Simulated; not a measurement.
Theory: DFT PBE, scalar-relativistic, plane waves, PAW. Settings: cutoff 420 eV, Γ-centred meshes spaced at most about 0.3 Å⁻¹, and about 0.25 Å⁻¹ or finer for metals (2π included), Gaussian smearing. No spin polarisation in the final relaxations.

Each of these unrelaxed guesses is relaxed in cell and atoms within its symmetry. A guess keeps its type if space group and coordination stay and the shape of the cell changes little (axis ratios within about 15 %, angles within 6°); the volume may change.

1. AlGaN

```
CELL_PARAMETERS angstrom
4.14429 0.00000 0.00000
-2.07215 3.58906 0.00000
0.00000 0.00000 5.27343
ATOMIC_POSITIONS crystal
Al 0.00000 0.00000 0.50000
Al 0.00000 0.00000 0.00000
Ga 0.33333 0.66667 0.75000
Ga 0.66667 0.33333 0.25000
N 0.33333 0.66667 0.25000
N 0.66667 0.33333 0.75000
```

2. MgTeSe3

```
CELL_PARAMETERS angstrom
4.88047 0.00000 0.00000
-2.44024 4.22661 0.00000
0.00000 0.00000 6.09846
ATOMIC_POSITIONS crystal
Mg 0.33333 0.66667 0.00000
Te 0.00000 0.00000 0.50000
Se 0.66667 0.33333 0.74495
Se 0.66667 0.33333 0.25505
Se 0.33333 0.66667 0.50000
```

3. CrCN (collinear spin from parallel moments)

```
CELL_PARAMETERS angstrom
2.81542 0.00000 0.00000
-1.40771 2.43823 0.00000
0.00000 0.00000 4.98948
ATOMIC_POSITIONS crystal
Cr 0.33333 0.66667 0.98598
C 0.66667 0.33333 0.24321
N 0.00000 0.00000 0.77081
```

Question: Which guesses survive the relaxation?

Answer: Guesses 1 and 3 keep their type.

| guess | kept | start group | end group | V start (Å³/atom) | V end | b/a and c/a, end over start | nearest neighbours start | nearest neighbours end |
| --- | --- | --- | --- | --- | --- | --- | --- | --- |
| 1 | yes | P6_3/mmc | P6_3/mmc | 13.1 | 13.4 | 1.00, 0.97 | Al 14, Ga 11, N 11 | Al 14, Ga 11, N 11 |
| 2 | no | P-6m2 | P-6m2 | 25.2 | 32.7 | 1.00, 1.61 | Mg 8, Se 11, Te 9 | Mg 6, Se 1/3, Te 3 |
| 3 | yes | P3m1 | P3m1 | 11.4 | 10.0 | 1.00, 0.89 | C 3, Cr 6, N 3 | C 3, Cr 6, N 3 |

Neighbours count within 15 % of an atom's shortest distance; end groups are read at 0.02 Å (0.05 Å in metals).

Weakly bound directions are ill-defined at this level, which has no dispersion term (MgTeSe3 P-6m2, CrCN P3m1). Spin–orbit coupling, which can matter for Te, is left out. Trial moments died out on the coarse mesh in CrCN P3m1; another magnetic start might hold. Cells relaxed within their symmetry can be saddle points.

In counts of neighbours, a slash parts the counts of unlike sites.

Wall times, where recorded: PBE single point (3 atoms), 19 s; PBE cell relaxation (3 runs, 3 to 6 atoms), 2.3 to 4.7 min each. They ran on one thread of Intel Xeon at 2.5 GHz (Skylake/Cascade Lake). Launch command: `dft run input.yaml --threads 1 --pin off --max-ram 2560MiB --backend cpu --events-out ev --progress --plain --runs-dir out`. This isn't a like-for-like benchmark. The hosts were shared, and the program was a development build.
